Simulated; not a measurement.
CrN:

```
Cr N
1.0
     2.50869    0.00000    0.00000
     0.00000    2.50869    0.00000
     0.00000    0.00000    2.50869
Cr N
1 1
Direct
  0.50000 0.50000 0.50000
  0.00000 0.00000 0.00000
```

The cell was built by a generator and needn't be a form met in nature.

* Program: an electronic-structure code
* Task: relaxation of cell and atoms
* Functional: r2SCAN
* Potentials or basis: built-in PAW
* Cutoff: 500 eV (not typed: the program's choice for these potentials)
* k mesh: 11 × 11 × 11
* Occupations: fermi-dirac, width 0.05 eV
* Spin: collinear spin, ferromagnetic start
* Starting moments: [3.0, 0.0] μB
* Hubbard terms: Cr d U = 6 eV

At the start: volume 7.89 Å³/atom.

Where does the relaxation end?

It ends after 10 steps and the volume is 10.62 Å³/atom (+34.5 %); space group Pm-3m (No. 221, to 0.05 Å); moment 3.00 μB per cell.

Step by step:
```csv
step,energy change (eV),largest force (eV/Å),volume (Å³)
1,0.0000,0.0000,15.79
2,-0.6162,0.0000,17.80
3,-0.8604,0.0000,19.82
4,-0.8942,0.0000,20.81
5,-0.8961,0.0000,21.14
6,-0.8961,0.0000,21.15
7,-0.9051,0.0000,21.15
8,-0.9052,0.0000,21.23
9,-0.9052,0.0000,21.23
10,-0.9052,0.0000,21.23
```

Final structure:
```
CELL_PARAMETERS angstrom
2.76899 0.00000 0.00000
0.00000 2.76899 0.00000
0.00000 0.00000 2.76899
ATOMIC_POSITIONS crystal
Cr 0.50000 0.50000 0.50000
N 0.00000 0.00000 0.00000
```

Caveat: the magnetic or orbital state may not be the lowest; the electronic state changed during the relaxation; the volume moved by over 15 %; the plane-wave basis is chosen anew once the cell has moved, so the energies of steps on either side of that aren't comparable; a cell with one magnetic atom can't hold antiferromagnetic order, which such compounds often take; the PAW data sets come from PBE, with cores solved anew for the run's functional, which leaves a small shift of forces and pressure.

The r2SCAN+U cell relaxation behind this (2 atoms in its input) took 34 s on 2 threads of Arm Neoverse V2, with a peak memory of 0.4 GiB. Command: `dft run input.yaml --threads 2 --pin off --max-ram 5632MiB --backend cpu --events-out ev --progress --plain --runs-dir out`. The host was shared, and the program was a development build.
